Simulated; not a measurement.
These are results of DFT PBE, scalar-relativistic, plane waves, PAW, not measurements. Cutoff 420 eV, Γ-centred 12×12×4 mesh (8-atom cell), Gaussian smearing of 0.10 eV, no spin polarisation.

Formation energies are uncorrected and count from the elements' standard states at the same level.

Task: Suggest a trial structure for a hexagonal metal that holds N and 2 more elements, with a formation energy near −1.60 eV/atom and about 11 Å³ per atom, in a cell of 8 atoms. Its symmetry should be P-6m2 (No. 187).

Result: Hf3TiN4, space group P-6m2 (No. 187). Hf on a site of symmetry -6m2 is surrounded by 6 N at 2.26 Å and 12 Hf at 3.11–3.29 Å; Hf on a site of symmetry 3m has 6 N at 2.25–2.27 Å, 9 Hf at 3.11–3.29 Å and 3 Ti at 3.18 Å; Ti has 6 N at 2.20 Å, 6 Ti at 3.11 Å and 6 Hf at 3.18 Å; around N on its first site lie 6 Hf at 2.26–2.27 Å and 2 N at 2.73–2.74 Å; 1 more site not described.

```
Hf Ti N
1.0
     3.11337    0.00000    0.00000
    -1.55668    2.69626    0.00000
     0.00000    0.00000   10.74519
Hf Ti N
3 1 4
Direct
  0.66667 0.33333 0.50000
  0.33333 0.66667 0.75596
  0.33333 0.66667 0.24404
  0.66667 0.33333 0.00000
  0.00000 0.00000 0.62749
  0.00000 0.00000 0.11844
  0.00000 0.00000 0.88156
  0.00000 0.00000 0.37251
```

The volume per atom is 11.27 Å³ and the density is 11.77 g/cm³. The energy over the elements is −1.60 eV/atom and the gap on the 12×12×4 mesh of the 8-atom cell is 0 eV (a metal).

It was reached by relaxing an invented guess, and it needn't be the stable form of this composition. Other answers may fit too; this one was computed.

Spin–orbit coupling, which can matter for Hf, is left out. Symmetry constrained the relaxation, so the result can be a saddle point. Another cell of Hf3TiN4 relaxed alike, in P4/mmm, lies 58 meV/atom lower, so this cell isn't the stable form at this level.

Wall-clock times with 8 atoms in the input, where recorded: PBE single point, 2 min; PBE cell relaxation (3 runs), 5.7 to 9.8 min each. They ran on one thread of Intel Xeon at 2.5 GHz (Skylake/Cascade Lake). Launch command: `dft run input.yaml --threads 1 --pin off --max-ram 2560MiB --backend cpu --events-out ev --progress --plain --runs-dir out`. The times give a sense of scale, and aren't a controlled comparison. The hosts were shared with other jobs. The program was a development build.
